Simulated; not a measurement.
The calculation used an electronic-structure code, DFT PBE, scalar-relativistic, plane waves, PAW. All cells share a 420 eV cutoff and Γ-centred k meshes spaced at most about 0.3 Å⁻¹ (about 0.25 or finer for metals, 2π included). No spin polarisation in the final relaxations.

Temperature and zero-point effects are left out. All come from trial cells, and lower structures may exist.

Question: Order these relaxed structures of Ta₃AlN₄ by energy, lowest first, with the energy over the lowest of them.
A. Space group P4/mmm (No. 123), tetragonal, a = 3.081 Å, c = 8.745 Å. Ta on a site of symmetry 4mm is surrounded by 6 N at 2.14–2.24 Å, 8 Ta at 3.05–3.08 Å and 4 Al at 3.12 Å; around Ta on a site of symmetry 4/mmm lie 4 N at 2.18 Å, 2 N at 2.37 Å and 12 Ta at 3.05–3.08 Å; around Al lie 2 N at 2.00 Å, 4 N at 2.18 Å, 4 Al at 3.08 Å and 8 Ta at 3.12 Å; N on a site of symmetry 4/mmm is surrounded by 6 Ta at 2.14–2.18 Å; 2 more sites not described.
B. Space group P-6m2 (No. 187), hexagonal, a = 5.876 Å, c = 2.839 Å. Ta has 6 N at 2.21–2.23 Å, 6 Ta at 2.84–2.97 Å and 2 Al at 2.94 Å; around Al lie 6 N at 2.20 Å, 2 Al at 2.84 Å and 6 Ta at 2.94 Å; N on a site of symmetry mm2 has 2 Al at 2.20 Å and 4 Ta at 2.21 Å; N on a site of symmetry -6m2 is surrounded by 6 Ta at 2.23 Å.
C. Space group Pmmm (No. 47), orthorhombic, a = 2.966 Å, b = 4.354 Å, c = 6.389 Å. Ta on a site of symmetry mmm is surrounded by 2 N at 2.18 Å, 4 N at 2.35 Å, 10 Ta at 2.97–3.07 Å and 2 Al at 3.19 Å; Ta on a site of symmetry mm2 is surrounded by 6 N at 2.16–2.20 Å, 7 Ta at 2.97–3.14 Å and 4 Al at 3.10 Å; around Al lie 4 N at 2.02 Å, 2 N at 2.18 Å, 2 Al at 2.97 Å and 10 Ta at 3.10–3.19 Å; N on a site of symmetry mmm has 6 Ta at 2.16–2.18 Å; 2 more sites not described.
D. Space group I4/mmm (No. 139), tetragonal, a = 4.375 Å, c = 8.684 Å. Around Ta on a site of symmetry -4m2 lie 6 N at 2.17–2.20 Å, 4 Al at 3.08 Å and 8 Ta at 3.08–3.09 Å; Ta on a site of symmetry 4/mmm is surrounded by 4 N at 2.19 Å, 2 N at 2.40 Å, 8 Ta at 3.08 Å and 4 Al at 3.09 Å; Al has 2 N at 1.94 Å, 4 N at 2.19 Å and 12 Ta at 3.08–3.09 Å; N on a site of symmetry mmm is surrounded by 4 Ta at 2.17–2.19 Å and 2 Al at 2.19 Å; 1 more site not described.

Answer: C (0 meV/atom), A (22 meV/atom), B (34 meV/atom), D (61 meV/atom). Forms: C Ta and Al ordered on rock salt sites, Pmmm; A Ta and Al ordered on rock salt sites, P4/mmm; B Ta and Al ordered on tungsten carbide sites, P-6m2; D Ta and Al ordered on rock salt sites, I4/mmm. Counting N atoms around Al and Ta (those within 1.25 times the shortest such distance or 1.15 times the sum of covalent radii, 1.27 where that leaves under three; a plus sign parts nearer from farther groups; a slash parts the counts of unlike sites): C has Ta 6, Al 6; A has Ta 6, Al 6; B has Ta 6, Al 6; D has Ta 4+2/6, Al 2+4.

The k mesh leaves some 4 meV/atom of noise in the energy of each metallic cell. These runs have no spin–orbit coupling, which can matter for Ta. Cells relaxed within their symmetry can be saddle points. Some types were kept out of the candidates beforehand, so the set may lack a known form.

Timing: 4 of the runs behind this (PBE cell relaxation; inputs of 8 atoms) took 3 to 8.5 min of wall time each, on one thread of Intel Xeon at 2.5 GHz (Skylake/Cascade Lake). Launch command: `dft run input.yaml --threads 1 --pin off --max-ram 2560MiB --backend cpu --events-out ev --progress --plain --runs-dir out`. The hosts were shared, and the program was a development build.
